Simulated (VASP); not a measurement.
# SiC, elastic tensor: which settings are enough?

SiC, F-43m (no. 216), 2 atoms in the cell. LDA, elastic tensor by finite differences; PAW potentials Si, C (LDA set). VASP 6.6.1.

Wanted: bulk modulus within 1.5 %; shear modulus within 3 %; lowest eigenvalue of the elastic tensor within 5 %.

Geometry: relaxed with this functional.

POSCAR:
```
SiC
1.0
    0.0000000000      2.1651655155      2.1651655155
    2.1651655155      0.0000000000      2.1651655155
    2.1651655155      2.1651655155      0.0000000000
Si C
1 1
Direct
    0.0000000000      0.0000000000      0.0000000000
    0.7500000000      0.7500000000      0.7500000000
```

The series start from Plane-wave cutoff (eV): 600; k mesh: 10x10x10; SCF threshold (eV): 1e-7; Precision mode: Accurate; Displacements: NFREE 2, POTIM 0.015. Each series keeps the choices made before it, and each single choice may use up half of a tolerance.

## Plane-wave cutoff (eV)

| Plane-wave cutoff (eV) | Bulk modulus (GPa) | Shear modulus (GPa) | Lowest eigenvalue of the elastic tensor (GPa) | Time (s) |
|---|---|---|---|---|
| 400 | 237.4 | 198.9 | 257.8 | 62 |
| 480 | 229.9 | 194 | 253.1 | 110 |
| 600 | 228.5 | 193.6 | 252.6 | 92 |
| 720 | 229.6 | 194.1 | 253.2 | 191 |
| 880 (reference) | 229.7 | 193.9 | 253.1 | 205 |

Chosen: 480, the loosest value from which every tighter one stays within half of the tolerance.

## k mesh

| k mesh | Bulk modulus (GPa) | Shear modulus (GPa) | Lowest eigenvalue of the elastic tensor (GPa) |
|---|---|---|---|
| 6x6x6 | 230.1 | 193.5 | 252.8 |
| 8x8x8 | 229.9 | 193.9 | 253 |
| 10x10x10 | 229.9 | 194 | 253.1 |
| 14x14x14 (reference) | 229.9 | 194.1 | 253.1 |

Chosen: 6x6x6.

## SCF threshold (eV)

| SCF threshold (eV) | Bulk modulus (GPa) | Shear modulus (GPa) | Lowest eigenvalue of the elastic tensor (GPa) |
|---|---|---|---|
| 0.001 | 227.6 | 198.8 | 258 |
| 0.0001 | 230.3 | 192.3 | 249.9 |
| 1e-5 | 230.3 | 193.9 | 253.4 |
| 1e-7 (reference) | 230.1 | 193.5 | 252.8 |

Chosen: 0.0001.

## Precision mode

| Precision mode | Bulk modulus (GPa) | Shear modulus (GPa) | Lowest eigenvalue of the elastic tensor (GPa) | SCF iterations | Time (s) |
|---|---|---|---|---|---|
| Accurate | 230.3 | 192.3 | 249.9 | 81 | 14 |
| Normal | 230.2 | 192.2 | 249.9 | 81 | 6.6 |
| Single | 230.2 | 192.2 | 249.9 | 81 | 13 |

Chosen: Normal, the fastest of those that stay within half of the tolerance.

## Displacements

| Displacements | Bulk modulus (GPa) | Shear modulus (GPa) | Lowest eigenvalue of the elastic tensor (GPa) | Time (s) |
|---|---|---|---|---|
| NFREE 2, POTIM 0.015 | 230.2 | 192.2 | 249.9 | 6.6 |
| NFREE 4 | 231.2 | 192.6 | 250.2 | 12 |
| NFREE 1 | 225 | 196.4 | 252 | 3.5 |
| POTIM 0.005 | crashed | crashed | crashed | 4.0 |
| POTIM 0.03 | 230.4 | 193.5 | 253 | 7.1 |

Chosen: NFREE 2, POTIM 0.015; no other choice that stays within half of the tolerance saves 30 % of the time.

VASP's message at the runs that stop: IBZKPT: not all point group operations associated with the symmetry operators of the crystalline lattice are members of the point group of the reciprocal lattice.

## All choices together

| Input | Bulk modulus (GPa) | Shear modulus (GPa) | Lowest eigenvalue of the elastic tensor (GPa) |
|---|---|---|---|
| program defaults, k mesh 6x6x6 (naive) | 237.8 | 196.4 | 254.6 |
| chosen settings | 230.2 | 192.2 | 249.9 |
| reference settings throughout | 229.6 | 194 | 253.1 |

The tolerance is met.

## The input

INCAR:
```
PREC = Normal
ENCUT = 480
EDIFF = 1E-4
ISMEAR = 0
SIGMA = 0.02
LREAL = F
LASPH = T
ALGO = Normal
NELM = 120
LWAVE = F
LCHARG = F
GGA = CA
IBRION = 6
NFREE = 2
POTIM = 0.015
NSW = 1
ISIF = 3
KPAR = 2
```

KPOINTS:
```
Automatic mesh
0
Gamma
  6 6 6
  0 0 0
```

Commands:
```
cat potpaw_LDA.64/Si/POTCAR potpaw_LDA.64/C/POTCAR > POTCAR
mpirun -np 2 vasp_std > vasp.out
```

Limits: differences of forces, stresses or dipoles magnify SCF noise, so a threshold of 1e-7 eV is safer than a looser one that happens to pass; the cell was relaxed beforehand at a higher cutoff and on a dense mesh; whether these settings would do for relaxing it wasn't tried.

The chosen input took VASP 6.6.1 6.6 s on 2 cores (AMD EPYC 9R45 (Zen 5)), a shared host.

## An input that fails: cutoff far too low

It runs to its end, but against the unchanged starting input it is off by 14 % in the bulk modulus, 15 % in the shear modulus, 10 % in the lowest eigenvalue of the elastic tensor.

Changes against the starting input:
```
- ENCUT = 600
+ ENCUT = 240
```
